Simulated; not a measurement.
## InAgTe$_{2}$: input and output

input.yaml

```yaml
crystal:
  lattice:
    - [0.0, 6.269456, 0.0]
    - [6.269456, 0.0, 0.0]
    - [3.134728, 3.134728, -6.272506]
  atoms:
    - { symbol: Ag, position: [0.0, 0.0, 0.0] }
    - { symbol: Ag, position: [0.75, 0.25, 0.5] }
    - { symbol: Te, position: [0.375, 0.35, 0.75] }
    - { symbol: Te, position: [0.65, 0.125, 0.25] }
    - { symbol: Te, position: [0.875, 0.9, 0.75] }
    - { symbol: Te, position: [0.1, 0.625, 0.25] }
    - { symbol: In, position: [0.5, 0.5, 0.0] }
    - { symbol: In, position: [0.25, 0.75, 0.5] }
  symmetry: { tolerance: 0.0003 }
kpoints:
  mp_grid: { grid: [6, 6, 6], shift: [0, 0, 0] }
  band_path:
    path:
      - [0.0, 0.0, 0.0]
      - [0.5, 0.5, 0.5]
      - [0.5, 0.5, 0.25]
      - [0.0, 0.5, 0.0]
      - [0.0, 0.0, 0.0]
      - [0.0, 0.0, -0.5]
      - [0.0, 0.37512153, -0.31243923]
      - [0.0, 0.62487847, 0.31243923]
      - [0.0, 0.0, 0.0]
      - [0.5, 0.5, 0.5]
      - [0.37512153, 0.62487847, 0.5]
    npoints: 6
magnetization:
  spin_polarized: false
scf:
  occupations: { method: fermi_dirac }
  lower_state_search: "off"
  max_iter: 200
hamiltonian:
  pseudopotentials: { kind: paw }
  xc: pbe
basis:
  ecutwfc: 420
  fft_grid_basis: typed
output:
  forces: true
  stress: true
  eigenvalues: true
  bader: true
  populations: true
  elf: true
  write_potential: true
  volumetric_format: npy
  dos:
    e_range: [-12, 8]
    de: 0.05
    projected: { site_lists: { Ag: [Ag], In: [In], Te: [Te] } }
checkpoint:
  read: saved_state
```

The saved state is an earlier solution for the same cell, perhaps on another mesh. 

Parts of the output:

```
SCF iter   1: F=—  Δρ=5.29e-4  dr2=1.49e-3
SCF iter   2: F=—  Δρ=3.06e-4  dr2=4.60e-4
SCF iter   3: F=—  Δρ=1.36e-4  dr2=7.12e-5
SCF iter   4: F=—  Δρ=6.59e-5  dr2=1.17e-5
SCF iter   5: F=—  Δρ=1.68e-5  dr2=8.16e-7
SCF iter   6: F=-54298.1573 eV  Δρ=4.67e-6  dr2=5.50e-8
Free energy (F): -54298.1573 eV
Harris-Foulkes:  -54298.1573 eV  (|F-HF|=2.18e-7)
Internal energy: -54298.1528 eV  (E = F + TS)
E sigma→0 (E₀):  -54298.1551 eV
Entropy (-TS):   -0.0045 eV (-0.563 meV/atom)
Fermi energy:    9.1696 eV
--- Per-component energies (eV) ---
  E_band       = -1921.0622
  E_kinetic    = 2270.6641
  E_local      = -15225.1418  (includes V_loc(G=0)·N_el)
  E_nonlocal   = -344.7738
  E_hartree    = 7710.2980
  E_xc         = -1299.9458
  E_vxc        = -1088.3879  (∫ρ·V_xc dr)
  E_paw        = -34766.3562  (= ΣΔE_a)
  E_vpaw       = -2954.0246  (= ΣTr[D̂ρ^β])
  E_aug_tail   =  0.0000  (compensation charges beyond the density's cutoff)
  E_ewald      = -12642.8973
  E_smearing   = -0.0045  (= −TS)
--- Stress (GPa, compression-positive) ---
        6.4682       0.0000       0.0000
        0.0000       6.4682       0.0000
        0.0000       0.0000       6.8660
  P = ⅓ Tr σ = 6.6008 GPa (66.008 kbar)
--- Löwdin populations: 8 sites ---
  site symbol       q [e]
     0     Ag     18.5148
     1     Ag     18.5148
     2     Te     16.1639
     3     Te     16.1639
     4     Te     16.1639
     5     Te     16.1639
     6     In     12.9190
     7     In     12.9190
  spilling = 0.0037 (of n_electrons = 128.0000)
--- Bader charges: 8 sites ---
  site symbol  charge [e]  shift [e]
     0     Ag     -0.0120     0.0037
     1     Ag     -0.0120     0.0037
     2     Te     -0.3527     0.0024
     3     Te     -0.3527     0.0024
     4     Te     -0.3527     0.0024
     5     Te     -0.3527     0.0024
     6     In      0.7173     0.0011
     7     In      0.7173     0.0011
```

Origin: a known structure type with other elements, at an estimated volume, so it need not be a known compound.

The run behind this (8 atoms in its input) needed 3.7 min on one thread (processor not recorded). The program was a development build.
